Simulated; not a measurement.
All numbers below come from DFT PBE, scalar-relativistic, plane waves, PAW. Settings: cutoff 420 eV, Γ-centred meshes spaced at most about 0.3 Å⁻¹, and about 0.25 Å⁻¹ or finer for metals (2π included), Gaussian smearing. No spin polarisation.

Temperature and zero-point effects are left out.

Two forms of Mg3Si2N were relaxed alike.

A.

Space group P4/mmm (No. 123). a = 2.815 Å, b = 2.815 Å, c = 11.105 Å, α = 90.00°, β = 90.00°, γ = 90.00°
```tsv
atom	site	symmetry	x	y	z
Mg	1a	4/mmm	0.0000	0.0000	0.0000
Mg	2g	4mm	0.0000	0.0000	0.6105
Si	2h	4mm	0.5000	0.5000	0.8132
N	1d	4/mmm	0.5000	0.5000	0.5000
```

B.

Space group P-4m2 (No. 115). a = 3.015 Å, b = 3.015 Å, c = 10.760 Å, α = 90.00°, β = 90.00°, γ = 90.00°
| atom | site | symmetry | x | y | z |
| --- | --- | --- | --- | --- | --- |
| Mg | 1b | -4m2 | 0.5000 | 0.5000 | 0.0000 |
| Mg | 2g | 2mm. | 0.0000 | 0.5000 | 0.3880 |
| Si | 2g | 2mm. | 0.0000 | 0.5000 | 0.7867 |
| N | 1a | -4m2 | 0.0000 | 0.0000 | 0.0000 |

**Question.** Which would you expect to be lower, and how large is the difference?

**Answer.** A is lower, by 189 meV/atom. A has space group P4/mmm (No. 123), 14.7 Å³/atom and no gap on its mesh; B has space group P-4m2 (No. 115), 16.3 Å³/atom and no gap. Counting Mg or Si atoms around N (for each partner element, those within 1.25 times its shortest distance or 1.15 times the sum of covalent radii, where it is the nearest in units of that sum or under 1.3), A has N 8 and B has N 4. The denser one is the lower, and pressure would at first widen the difference. Even the lower one lies +0.08 eV/atom against the reference forms of the elements (uncorrected), a margin that errors in the energy of the gaseous reference can exceed. In A, Mg on a site of symmetry 4/mmm has 4 Mg at 2.81 Å and 8 Si at 2.87 Å; Si is surrounded by 4 Si at 2.81 Å and 8 Mg at 2.87–3.00 Å; N has 8 Mg at 2.34 Å and 4 N at 2.81 Å; 1 more site not described. In B, Mg on a site of symmetry -4m2 has 4 N at 2.13 Å and 4 Si at 2.75 Å; around Si lie 2 N at 2.75 Å, 6 Mg at 2.75–2.84 Å and 4 Si at 3.01 Å; around N lie 4 Mg at 2.13 Å and 4 Si at 2.75 Å; 1 more site not described. Both come from invented guesses.

Cells relaxed within their symmetry can be saddle points.

The preference for A probably comes from how nitrogen is accommodated. In B it sits in a flat square of Mg at 2.13 Å, a normal Mg–N bond length, but has no close neighbours above or below the plane. In A it has eight Mg at 2.34 Å, each contact weaker but together likely giving the anion better electrostatic stabilisation. The Mg–Si packing changes too, so the energy difference can't be assigned to nitrogen alone.

Neither form has a real Si–N bond, although such bonds are strong and build the tetrahedral framework of the known nitride MgSiN2. The Si–Si contacts are also well beyond a normal single bond, so silicon lacks the covalent network expected of an electron-poor silicide. The missing gap says little about bonding: each cell holds one formula unit with an odd number of valence electrons, which forces a partly filled band without spin polarisation. The ordering therefore ranks two unfavourable arrangements and doesn't identify the ground state; separation into Mg3N2, Mg2Si and silicon is a likely route downhill.
